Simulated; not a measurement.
Harmonic thermodynamics of MoWS4

Computed with DFT PBE, scalar-relativistic, plane waves, PAW. Cutoff 420 eV, 12×12×2 k-points (Γ-centred), fixed occupations. No spin polarisation. Phonons by linear response, acoustic sum rule imposed.

Equilibrium structure at this level:
```cif
data_structure
_symmetry_space_group_name_H-M 'P-6m2'
_symmetry_Int_Tables_number 187
_cell_length_a 3.1863
_cell_length_b 3.1863
_cell_length_c 15.5869
_cell_angle_alpha 90.000
_cell_angle_beta 90.000
_cell_angle_gamma 120.000
_cell_volume 137.04
loop_
_atom_site_label
_atom_site_type_symbol
_atom_site_symmetry_multiplicity
_atom_site_Wyckoff_symbol
_atom_site_fract_x
_atom_site_fract_y
_atom_site_fract_z
_atom_site_occupancy
Mo1 Mo 1 b 0.00000 0.00000 0.50000 1
W1 W 1 a 0.00000 0.00000 0.00000 1
S1 S 2 h 0.33333 0.66667 0.10083 1
S2 S 2 h 0.33333 0.66667 0.60023 1
```

The structure comes from a generated guess, relaxed at this level; another structure or a mixture of phases may lie lower. Spin–orbit coupling is left out, which matters for heavy elements. The q mesh is coarse, so values between its points are rough. No dispersion correction is applied, so modes and constants that involve weak contacts between layers, chains or molecules come out too soft.

Force constants from linear response on a 3×3×1 q mesh, interpolated to a fine mesh.

**Question.** Give the zero-point energy per atom.

**Answer.** 51.8 meV.

**Question.** How large are the vibrational entropy and heat capacity at 300 K?

**Answer.** S = 2.72 k_B and C_V = 2.55 k_B per atom, 85 % of the Dulong–Petit value.

**Question.** Tabulate them against temperature.

**Answer.**
```
T (K)  F_vib (meV/atom)  S (k_B/atom)  C_V (k_B/atom)
  100              49.8          0.65            1.07
  200              39.3          1.77            2.13
  300              19.8          2.72            2.55
  400              -7.0          3.48            2.73
  500             -39.8          4.10            2.82
  600             -77.5          4.62            2.87
  700            -119.3          5.07            2.91
  800            -164.7          5.46            2.93
  900            -213.3          5.81            2.94
 1000            -264.7          6.12            2.95
```

Run time: the PBE phonon run behind this took 15 min on one thread of Intel Xeon 6975P-C (Granite Rapids), with a peak memory of 1.8 GiB. Command: `dft run input.yaml --threads 1 --pin off --max-ram 2560MiB --backend cpu --events-out ev --progress --plain --runs-dir out`. The host was shared with other jobs. The program was a development build.
